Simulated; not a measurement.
Polymorphs of Sr2B3

Theory: DFT PBE, scalar-relativistic, plane waves, PAW. All cells share a 420 eV cutoff and Γ-centred k meshes spaced at most about 0.3 Å⁻¹ (about 0.25 or finer for metals, 2π included). No spin polarisation.

Formation energies are uncorrected and refer to the elements' standard structures at the same level.

These are static total energies at zero pressure. Only the structures computed here compete, so a lower one can exist.

Invented guesses were relaxed alike, and ends that match in structure were merged. ΔE counts from the first row. Coordination counts B atoms around Sr (those within 1.25 times the shortest such distance or 1.15 times the sum of covalent radii; a plus sign parts nearer from farther groups; the shortest distance is added where it is long for a bond; a slash parts the counts of unlike sites). The ends were matched against large subsets of the Crystallography Open Database and the Materials Project, so a missing match doesn't prove that a structure is unreported.

| # | reached from | type and space group | atoms | Å³/atom | coordination | ΔE (meV/atom) | gap on mesh (eV) | in databases |
| --- | --- | --- | --- | --- | --- | --- | --- | --- |
| 1 | P2Rh3 type (P-4m2) | P-4m2 (No. 115) | 5 | 18.7 | Sr 7 | 0 | 0.00 | no match |
| 2 | Ni3S2 type (R32) | R32 (No. 155) | 5 | 23.9 | Sr 6 | 133 | 0.00 | no match |
| 3 | a relaxed cell, shaken at random and relaxed again | C2/m (No. 12) | 5 | 19.5 | Sr 9 | 193 | 0.00 | no match |
| 4 | random cell | I4/mmm (No. 139) | 5 | 26.2 | Sr 4+4 | 256 | 0.00 | no match |
| 5 | A-type sesquioxide type (P-3m1) | P-3m1 (No. 164) | 5 | 18.4 | Sr 4+3 | 645 | 0.00 | no match |
| 6 | Fe3Ge2 type (P-6m2) | P-6m2 (No. 187) | 5 | 21.6 | Sr 2+6/9 | 702 | 0.00 | no match |
| 7 | random cell | P-4m2 (No. 115) | 5 | 18.6 | Sr 6 | 1204 | 0.00 | no match |
| 8 | random cell | Cmmm (No. 65) | 5 | 27.0 | Sr 2/6 | 1613 | 0.00 | no match |
| 9 | Tl2F3 type (Pm-3m) | Pm-3m (No. 221) | 5 | 24.7 | Sr 6/12 from 3.5 Å | 1771 | 0.00 | no match |

The lowest: Space group P-4m2 (No. 115), tetragonal, a = 3.318 Å, c = 8.504 Å. Around Sr lie 7 B at 2.88–2.96 Å and 4 Sr at 3.32 Å; B on a site of symmetry -4m2 is surrounded by 4 B at 1.76 Å and 4 Sr at 2.88 Å; B on a site of symmetry 2mm has 2 B at 1.76 Å, 4 B at 2.64 Å and 5 Sr at 2.93–2.96 Å. Its energy over the elements is +0.27 eV/atom. The separate elements lie lower, so it is unstable against them. An observed structure of this formula, if there is one, may be missing.

```cif
data_structure
_symmetry_space_group_name_H-M 'P-4m2'
_symmetry_Int_Tables_number 115
_cell_length_a 3.3179
_cell_length_b 3.3179
_cell_length_c 8.5037
_cell_angle_alpha 90.000
_cell_angle_beta 90.000
_cell_angle_gamma 90.000
_cell_volume 93.61
loop_
_atom_site_label
_atom_site_type_symbol
_atom_site_symmetry_multiplicity
_atom_site_Wyckoff_symbol
_atom_site_fract_x
_atom_site_fract_y
_atom_site_fract_z
_atom_site_occupancy
Sr1 Sr 2 g 0.50000 0.00000 0.27682 1
B1 B 1 a 0.00000 0.00000 0.00000 1
B2 B 2 g 0.50000 0.00000 0.92919 1
```

The second: Space group R32 (No. 155), trigonal, a = 6.193 Å, c = 10.786 Å. Sr is surrounded by 6 B at 2.89–3.04 Å; B has 2 B at 1.64 Å and 4 Sr at 2.89–3.04 Å. Counting B atoms around Sr, the first has Sr 7 and the second has Sr 6. The first holds B–B nets (shortest 1.76 Å); the second holds B–B units of three or more atoms (shortest 1.64 Å). Cells relaxed within their symmetry can be saddle points. Some types were kept out of the candidates beforehand, so the set may lack a known form.
